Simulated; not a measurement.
Level of theory: DFT PBE, scalar-relativistic, plane waves, PAW. Settings: cutoff 420 eV, Γ-centred meshes spaced at most about 0.3 Å⁻¹, and about 0.25 Å⁻¹ or finer for metals (2π included), Gaussian smearing. No spin polarisation in the final relaxations.

All energies are static (0 K, no zero-point motion).

Two forms of CdTeSe3 were relaxed alike.

A.

```
Cd Te Se
1.0
     5.45633    0.00000    0.00000
     0.00000    5.45633    0.00000
     0.00000    0.00000    6.18965
Cd Te Se
1 1 3
Direct
  0.00000 0.00000 0.36333
  0.50000 0.50000 0.57982
  0.00000 0.50000 0.43068
  0.50000 0.50000 0.96809
  0.50000 0.00000 0.43068
```

B.

```
Cd Te Se
1.0
     3.52016    2.03237    3.55536
    -3.52016    2.03237    3.55536
     0.00000   -4.06474    3.55536
Cd Te Se
1 1 3
Cartesian
  0.0000 0.0000 0.0000
  0.0000 0.0000 5.3330
  0.8815 2.0324 3.5554
  -2.2008 -0.2528 3.5554
  1.3193 -1.7796 3.5554
```

Question: Which would you expect to be lower, and how large is the difference?

Answer: A is lower, by 37 meV/atom. A has space group P4mm (No. 99), 36.9 Å³/atom and no gap on its mesh; B has space group R32 (No. 155), 30.5 Å³/atom and no gap. Counting Se atoms around Cd and Te (those within 1.25 times the shortest such distance or 1.15 times the sum of covalent radii; a plus sign parts nearer from farther groups), A has Cd 4, Te 1+4 and B has Cd 3, Te 6. In A, Cd has 4 Se at 2.76 Å; Te has 1 Se at 2.40 Å and 4 Se at 2.88 Å; around Se on a site of symmetry 2mm lie 2 Cd at 2.76 Å and 2 Te at 2.88 Å; 1 more site not described. In B, Cd has 3 Se at 2.64 Å; Te has 6 Se at 2.84 Å; Se has 1 Cd at 2.64 Å and 2 Te at 2.84 Å. Both come from invented guesses.

No dispersion correction is applied, so the spacing and binding between layers, chains or molecules are poorly described (P4mm), and this can change margins and order among such cells. These runs have no spin–orbit coupling, which can matter for Te. The zero gap of P4mm may come from the functional, which often closes small gaps. Cells relaxed within their symmetry can be saddle points.

Run times: of two of the runs behind this (PBE cell relaxation; inputs of 5 atoms), the shorter took 1.7 min of wall time and the longer 7.4 min, on one thread of Arm Neoverse V1. Launch command: `dft run input.yaml --threads 1 --pin off --max-ram 2560MiB --backend cpu --events-out ev --progress --plain --runs-dir out`. The hosts were shared with other jobs. The program was a development build.
